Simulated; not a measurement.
## Zr5N2 under compression: one row to predict

The cell was found from a proposed guess, not taken from experiment.

Computed with DFT PBE, scalar-relativistic, plane waves, PAW. Cutoff 420 eV, Γ-centred 12×12×2 mesh (14-atom cell), Gaussian smearing of 0.10 eV, no spin polarisation.

```cif
data_structure
_symmetry_space_group_name_H-M 'P6_3/mmc'
_symmetry_Int_Tables_number 194
_cell_length_a 3.2703
_cell_length_b 3.2703
_cell_length_c 26.3963
_cell_angle_alpha 90.000
_cell_angle_beta 90.000
_cell_angle_gamma 120.000
_cell_volume 244.49
loop_
_atom_site_label
_atom_site_type_symbol
_atom_site_symmetry_multiplicity
_atom_site_Wyckoff_symbol
_atom_site_fract_x
_atom_site_fract_y
_atom_site_fract_z
_atom_site_occupancy
Zr1 Zr 4 f 0.33333 0.66667 0.44827 1
Zr2 Zr 4 f 0.66667 0.33333 0.35162 1
Zr3 Zr 2 c 0.33333 0.66667 0.25000 1
N1 N 4 e 0.00000 0.00000 0.40057 1
```

The cell was set to several volumes, with shape and atoms relaxed at each where symmetry leaves them free. Pressure is positive in compression, and energies count from the lowest row. No row has a gap on its mesh.

```tsv
row	V (Å³/atom)	P (GPa)	ΔE (meV/atom)
1	15.368	21.65	127.4
2	15.892	?	?
3	16.415	9.23	28.5
4	16.939	4.24	6.7
5	17.463	-0.03	0.0
6	17.987	-3.68	6.0
7	18.511	-6.82	22.9
8	19.210	-10.29	60.2
```

Question: Find B = −V·ΔP/ΔV from rows 4 and 6 and from rows 1 and 3, and from the two its slope B′ and its value B0 at zero pressure.

Answer: Rows 4 and 6 give −(16.939 + 17.987)/2 × (-3.68 − (4.24))/(17.987 − 16.939) = 132.0 GPa at a mean pressure of 0.28 GPa. Rows 1 and 3 give −(15.368 + 16.415)/2 × (9.23 − (21.65))/(16.415 − 15.368) = 188.5 GPa at a mean pressure of 15.44 GPa. So B′ = (188.5 − 132.0)/(15.44 − (0.28)) = 3.73 and B0 = 132.0 − 3.73 × (0.28) = 131.0 GPa. A third-order Birch–Murnaghan fit to all the energies gives B0 = 130.4 GPa and B′ = 4.1.

Question: Estimate the pressure and energy of row 2.

Answer: From row 5, V0 = 17.463 × (1 + (-0.03)/131.0) = 17.459 Å³/atom. Murnaghan's form P = (B0/B′)·[(V0/V)^B′ − 1] gives (131.0/3.73) × [(17.459/15.892)^3.73 − 1] = 14.76 GPa; the computed pressure is 15.01 GPa, so the estimate is off by -0.25 GPa. The work of compression from row 3, with the mean of the two pressures, gives ΔE = 28.5 + (14.76 + 9.23)/2 × (16.415 − 15.892)/160.2 × 1000 = 67.7 meV/atom (1 eV/Å³ = 160.2 GPa); the computed value is 67.8 meV/atom.

The cell is a metal run without spin, though a test with spin on the coarse mesh kept 0.4 μB a cell, so a magnetic state probably lies lower. All volumes keep the k mesh of the relaxed cell. A later test with randomly moved atoms came back to the same energy, though modes that don't fit the test's cell weren't probed.

Zr5N2 stiffens steadily as it is compressed, and its energy curve is lopsided: for equal volume steps about row 5, compression costs more than expansion. This is the usual anharmonicity of a solid in which short-range repulsion rises faster than cohesion falls away. The structure is a close-packed zirconium stacking with nitrogen in octahedral holes between only some of the layers. A bulk modulus of 131.0 GPa, between those of zirconium metal and the rocksalt mononitride, fits this picture. Stiff Zr d–N p bonds probably reinforce the filled layers, while the nitrogen-free gaps keep the softer metallic bonding.

The pressure estimate for row 2 falls short mainly because the two-point slope of 3.73 lies below the fitted 4.1. The almost exact energy owes something to cancellation, since averaging the end pressures of a convex curve overestimates the work and offsets the low pressure. The smooth curve describes compression within this one structure and doesn't show that it survives against other phases or decomposition under pressure.

Wall time of the runs with 14 atoms in the input, where recorded: PBE single point, 24 s; PBE cell relaxation (2 runs), 25 s to 2.7 min each; PBE fixed-volume relaxation (7 runs), 2.3 to 3.1 min each. They ran on one thread of Intel Xeon 6975P-C (Granite Rapids). Launch command: `dft run input.yaml --threads 1 --pin off --max-ram 2560MiB --backend cpu --events-out ev --progress --plain --runs-dir out`. The times give a sense of scale, and aren't a controlled comparison. The hosts were shared, and the program was a development build.
